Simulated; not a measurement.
**Cu started on a Li site and a F vacancy, 4.48 Å apart on the ideal sites in rocksalt LiF, 63 atoms, charge +1**

All numbers come from an electronic-structure code (PAW, plane waves, no spin–orbit coupling) at the single k point (¼, ¼, ¼) without its symmetry partners. The atoms were relaxed with PBEsol in a fixed cell; other functionals are single points on those atoms unless said otherwise. The valence top and gap of the host come from its small cell on a dense mesh, with the band extrema sought between the mesh points, lined up by the mean potential, PBEsol gap 9.05 eV, HSE06 gap 11.54 eV, r²SCAN gap 10.20 eV. The charge correction uses an assumed dielectric constant of 9.0.

Cell: a = 8.015 Å, b = 8.015 Å, c = 8.015 Å, α = 90.00°, β = 90.00°, γ = 90.00°.

Nearest atoms after relaxation, from the placed atom (for vacancies from the middle of the vacant sites): F at 2.08 Å, F at 2.09 Å, F at 2.09 Å, F at 2.20 Å, F at 2.21 Å, F at 2.21 Å, Li at 2.78 Å, Li at 2.78 Å.

Chemical potentials μ are those of reference phases of the elements at zero temperature by the same functional (the usual solids, diamond for C, grey Sn, and the molecules H2, N2, O2, F2, Cl2, Br2 and S8).

```tsv
functional	E(defect) − E(host) − Σ nμ + q·E_VBM (eV)	monopole (eV)	alignment (eV)	formation energy at E_F = VBM (eV)	moment (μB)	wall time, shared host
PBEsol	5.52	0.28	0.09	5.89	0 (no spin)	17 s (relaxation)
```

(1) Estimate the formation energy and moment that HSE06 gives on these atoms.

(2) How does the monopole term follow by hand for this cubic cell?

HSE06 one-electron levels near the gap (the ten most localised at most), from the host's valence top, not corrected for the charge's images:

```
level (eV)  spin  filling  atoms sharing it  element of the atom with most weight
      4.34  both     2.00               1.1                                    Cu
      4.38  both     2.00               1.1                                    Cu
      4.43  both     2.00               1.2                                    Cu
      4.86  both     2.00               1.3                                    Cu
      5.09  both     2.00               1.3                                    Cu
      9.70  both     0.00              13.1                                    Li
     10.82  both     0.00               9.8                                    Cu
```

r²SCAN one-electron levels near the gap (the ten most localised at most), from the host's valence top, not corrected for the charge's images:

```csv
level (eV),spin,filling,atoms sharing it,element of the atom with most weight
4.80,both,2.00,1.1,Cu
4.86,both,2.00,1.1,Cu
4.92,both,2.00,1.1,Cu
5.40,both,2.00,1.2,Cu
5.65,both,2.00,1.2,Cu
8.12,both,0.00,12.7,Li
9.24,both,0.00,8.6,Cu
```

All elements are taken at their own reference at once; growth conditions shift these energies, within the limits that competing phases set.

The runs had no spin; a d shell or close levels can favour a state with a moment.

One k point and a cell of this size can leave errors of several tenths of an eV in such numbers.

Answers

(1) 4.04 eV at E_F = VBM (3.67 eV before the monopole term 0.28 eV and the alignment 0.09 eV), moment 0 (no spin). r²SCAN gives 5.82 eV.

(2) q²·α·e²/(4πε₀)/(2εL) with the Madelung constant α = 2.837 and e²/4πε₀ = 14.40 eV·Å: 1 × 2.837 × 14.40 / (2 × 9.0 × 8.015) = 0.28 eV.

Hardware for the timed run behind this: 8 threads of Intel Xeon 6975P-C. The machine was shared with other jobs. The program was a development build.
